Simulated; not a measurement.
AlAs built on the wurtzite prototype, relaxed with r2SCAN in a PAW code: the symmetry is P6_3mc (No. 186, hexagonal); conventional cell a = 4.007 Å, c = 6.584 Å, 22.89 Å³ an atom. Al has 4 As at 2.46–2.47 Å; As has 4 Al at 2.46–2.47 Å. It was then strained (isotropic on every length), atoms relaxed again within the symmetry left. Unstrained, r2SCAN gives 2.132 eV (Γ → M, 12×12×4 mesh), and the band edges keep their places in every row. Stress is positive in compression. The calculation is spin-unpolarised, and the structure need not be a phase that has been made.

Axes as in this cell:
```
Al As
1.0
     4.00698    0.00000    0.00000
    -2.00349    3.47015    0.00000
     0.00000    0.00000    6.58414
Al As
2 2
Direct
  0.33333 0.66667 0.00026
  0.66667 0.33333 0.50026
  0.33333 0.66667 0.37474
  0.66667 0.33333 0.87474
```

```tsv
strain (%)	ln(V/V₀)	ΔE_g, r2SCAN (eV)	Δpressure, r2SCAN (GPa)
-4.0	-0.1225	-0.070	+11.97
-2.0	-0.0606	-0.028	+5.21
-1.5	-0.0453	-0.020	+3.78
-1.0	-0.0302	-0.012	+2.43
+1.0	+0.0299	+0.009	-2.12
```

**Question.** Fit ΔE_g = a x + b x² to these rows by least squares, with x = ln(V/V₀).

**Answer.** The normal equations take Σx² = 2.254e-02, Σx³ = -2.155e-03, Σx⁴ = 2.445e-04, ΣxΔE = 1.181e-02 and Σx²ΔE = -1.197e-03, and give a = +0.35 eV, b = -1.8 eV; the largest residual is 0.000 eV. a is the volume deformation potential of this gap.

**Question.** Fit the change of pressure in the same way.

**Answer.** Δpressure = -75.3 x + (182) x² GPa. So B₀ = 75.3 GPa and B′ ≈ 2 × 182/75.3 = 4.8; two terms over so wide a range bias B₀ by a few per cent and B′ by more; the gap's pressure coefficient at zero is −a/B₀ = -5 meV/GPa, with r2SCAN's a and r2SCAN's B₀. With the axis ratios held, these aren't quite the hydrostatic values.

**Question.** Predict the withheld row at -3.0 % (x = -0.0914).

**Answer.** ΔE_g ≈ +0.35 × (-0.0914) + (-1.8) × (-0.0914)² = -0.047 eV, and Δpressure ≈ +8.40 GPa. The runs give -0.048 eV and +8.38 GPa, off by -0.001 eV and -0.02 GPa.

Spin-orbit coupling is left out.

Cost: 7 timed runs behind this (r2SCAN single point; inputs of 4 atoms) needed 7.6 to 17 s of wall time each (median 10 s), on 2 to 4 threads of AMD EPYC 7R13 (Zen 3) or Arm Neoverse V1 (where recorded). Some hosts were shared with other jobs. The program was a development build.
